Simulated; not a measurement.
Computed with an electronic-structure code, DFT PBE, scalar-relativistic, plane waves, PAW, and for the lanthanide a 4f-in-core norm-conserving potential. All cells share a 660 eV cutoff and Γ-centred k meshes spaced at most about 0.3 Å⁻¹ (about 0.25 or finer for metals, 2π included). No spin polarisation.

These are static total energies at zero pressure.

Two forms of PrBe3Si were relaxed alike.

A.

Space group I-4m2 (No. 119). a = 3.823 Å, b = 3.823 Å, c = 9.945 Å, α = 90.00°, β = 90.00°, γ = 90.00°
```json
{"atom": "Pr", "site": "2a", "symmetry": "-4m2", "x": "0.0000", "y": "0.0000", "z": "0.0000"}
{"atom": "Be", "site": "4e", "symmetry": "2mm.", "x": "0.5000", "y": "0.5000", "z": "0.1207"}
{"atom": "Be", "site": "2c", "symmetry": "-4m2", "x": "0.0000", "y": "0.5000", "z": "0.2500"}
{"atom": "Si", "site": "2d", "symmetry": "-4m2", "x": "0.5000", "y": "0.0000", "z": "0.2500"}
```

B.

Space group Amm2 (No. 38). a = 3.754 Å, b = 5.924 Å, c = 6.778 Å, α = 90.00°, β = 90.00°, γ = 90.00°
| atom | site | symmetry | x | y | z |
| --- | --- | --- | --- | --- | --- |
| Pr | 2b | mm2 | 0.5000 | 0.5000 | 0.5355 |
| Be | 4d | m.. | 0.0000 | 0.3300 | 0.8510 |
| Be | 2b | mm2 | 0.5000 | 0.5000 | 0.9603 |
| Si | 2a | mm2 | 0.0000 | 0.5000 | 0.1645 |

Question: Which is lower in energy, and by how much?

Answer: A is lower, by 121 meV/atom. A has space group I-4m2 (No. 119), 14.5 Å³/atom and no gap on its mesh; B has space group Amm2 (No. 38), 15.1 Å³/atom and no gap. Counting Be or Pr atoms around Si (for each partner element, those within 1.25 times its shortest distance or 1.15 times the sum of covalent radii, where it is the nearest in units of that sum or under 1.3; a plus sign parts groups by distance over the sum of covalent radii), A has Si 8+4 and B has Si 12. The denser one is the lower, and pressure would at first widen the difference. In A, Pr is surrounded by 8 Be at 2.96 Å, 4 Be at 3.14 Å, 4 Si at 3.14 Å, 2 Be at 3.77 Å and 4 Pr at 3.82 Å; Be on a site of symmetry 2mm is surrounded by 2 Si at 2.30 Å, 3 Be at 2.30–2.40 Å and 4 Pr at 2.96 Å; around Si lie 4 Be at 2.30 Å, 4 Be at 2.70 Å and 4 Pr at 3.14 Å; 1 more site not described. In B, Pr is surrounded by 11 Be at 2.88–3.02 Å, 2 Si at 3.14 Å, 4 Si at 3.61 Å and 2 Pr at 3.75 Å; Be on a site of symmetry m is surrounded by 1 Be at 2.01 Å, 2 Be at 2.26 Å, 2 Si at 2.33–2.35 Å and 4 Pr at 2.99–3.02 Å; Si is surrounded by 6 Be at 2.33–2.35 Å, 2 Pr at 3.14 Å and 4 Pr at 3.61 Å; 1 more site not described. Both come from invented guesses. The lowest form computed isn't among them: it has space group I4mm (No. 107), 14.7 Å³/atom and lies 21 meV/atom below the best shown.

Cells relaxed within their symmetry can be saddle points. Some structure types and database cells were kept out of the candidates from the start, so a known form may be missing.

The lanthanide is trivalent by construction, without f bands, f moments or other valences.
